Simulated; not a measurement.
All numbers below come from DFT PBE, scalar-relativistic, plane waves, PAW. Settings: cutoff 420 eV, Γ-centred meshes spaced at most about 0.3 Å⁻¹, and about 0.25 Å⁻¹ or finer for metals (2π included), Gaussian smearing. No spin polarisation.

These are static total energies at zero pressure.

Two forms of Si2Se were relaxed alike.

A.

```yaml
crystal:
  lattice:
    - [3.58803, 0.00000, 0.00000]
    - [0.00000, 3.58803, 0.00000]
    - [0.00000, 0.00000, 4.48818]
  atoms:
    - { symbol: Si, position: [0.50000, 0.00000, 0.00000] }
    - { symbol: Si, position: [0.00000, 0.50000, 0.00000] }
    - { symbol: Se, position: [0.00000, 0.00000, 0.50000] }
```

B.

```yaml
crystal:
  lattice:
    - [6.60973, -1.80441, 0.00000]
    - [6.60973, 1.80441, 0.00000]
    - [-0.65192, 0.00000, 6.96524]
  atoms:
    - { symbol: Si, position: [0.83653, 0.83653, 0.03076] }
    - { symbol: Si, position: [0.99729, 0.99729, 0.21436] }
    - { symbol: Si, position: [0.66209, 0.66209, 0.12130] }
    - { symbol: Si, position: [0.56997, 0.56997, 0.39828] }
    - { symbol: Se, position: [0.09211, 0.09211, 0.91899] }
    - { symbol: Se, position: [0.34361, 0.34361, 0.81631] }
```

Question: Which form is favoured at zero pressure, and by what margin per atom?

Answer: B is lower, by 282 meV/atom. A has space group P4/mmm (No. 123), 19.3 Å³/atom and no gap on its mesh; B has space group Cm (No. 8), 27.7 Å³/atom and a gap of 0.51 eV. Counting Se atoms around Si (those within 1.25 times the shortest such distance or 1.15 times the sum of covalent radii; a plus sign parts nearer from farther groups; the shortest distance is added where it is long for a bond; a slash parts the counts of unlike sites), A has Si 4 from 2.9 Å and B has Si 1/2/5+3 from 3.8 Å. A and B both hold Si–Si nets. Even the lower one lies +0.10 eV/atom against the reference forms of the elements (uncorrected), so neither is stable at this level. Origin: A, invented; B, invented, then shaken at random and relaxed again. The lowest form computed isn't among them: it has space group C2/m (No. 12), 20.7 Å³/atom and lies 47 meV/atom below the best shown.

No dispersion correction is applied, so the spacing and binding between layers, chains or molecules are poorly described (Cm), and this can change margins and order among such cells. Kohn–Sham gaps at this level usually fall short of measured ones. Cells relaxed within their symmetry can be saddle points. Some candidate types were left out of the draw beforehand, so a known form may be missing.
